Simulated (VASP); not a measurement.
A run of VASP 6.6.1 is set up as follows.

INCAR

```
SYSTEM = Mg3MoS2
ALGO     = Fast           ! electronic algorithm
DIPOL    = 0.5 0.5 0.506
EDIFF    = 1E-7           ! SCF threshold, eV
ENCUT    = 520            ! plane-wave cutoff, eV
GGA      = PS             ! functional
IDIPOL   = 3            
ISIF     = 2              ! what is computed and relaxed
ISMEAR   = 1              ! smearing method
LASPH    = .True.         ! aspherical terms in the spheres
LCHARG   = .False.        ! write CHGCAR
LDIPOL   = .True.       
LREAL    = .False.        ! projectors in reciprocal space
LWAVE    = .False.        ! write WAVECAR
NBANDS   = 25             ! bands
NELM     = 100            ! most SCF steps
PREC     = Accurate       ! precision mode
SIGMA    = 0.1            ! smearing width, eV
```

The input KPOINTS:

```
k-points
0
Gamma
  8 8 1
  0 0 0
```

The input POSCAR:

```
Mg3MoS2
1.0
    3.1405518056      0.0000000000      0.0000000000
   -1.5702759028      2.7197976456      0.0000000000
    0.0000000000      0.0000000000     25.4727677506
Mg S Mo
3 2 1
Direct
    0.6666666667      0.3333333333      0.2748032750
    0.3333333333      0.6666666667      0.3753586127
    0.6666666667      0.3333333333      0.4744050959
    0.6666666667      0.3333333333      0.5759141741
    0.6666666667      0.3333333333      0.6993199155
    0.0000000000      1.0000000000      0.6381212022
```

Potentials or basis: VASP PAW PBE potentials, release 64 (Mg, S, Mo_sv).

Run with:

```sh
$ cat potpaw_PBE.64/Mg/POTCAR potpaw_PBE.64/S/POTCAR potpaw_PBE.64/Mo_sv/POTCAR > POTCAR
$ mpirun -np 1 vasp_std > vasp.out
```

(1) Estimate the largest force.

(2) Predict the band gap on the k mesh.

Results:

(1) 0.080 eV/Å.

(2) none (metal or under the smearing width).

Caveat: the PAW data sets were made with another functional, which shifts forces and pressure a little.

Cost: the PBEsol single point behind this (6 atoms in its input) took 1.8 min of wall time on one MPI rank of AMD EPYC 9R45 (Zen 5). The host was shared with other jobs.
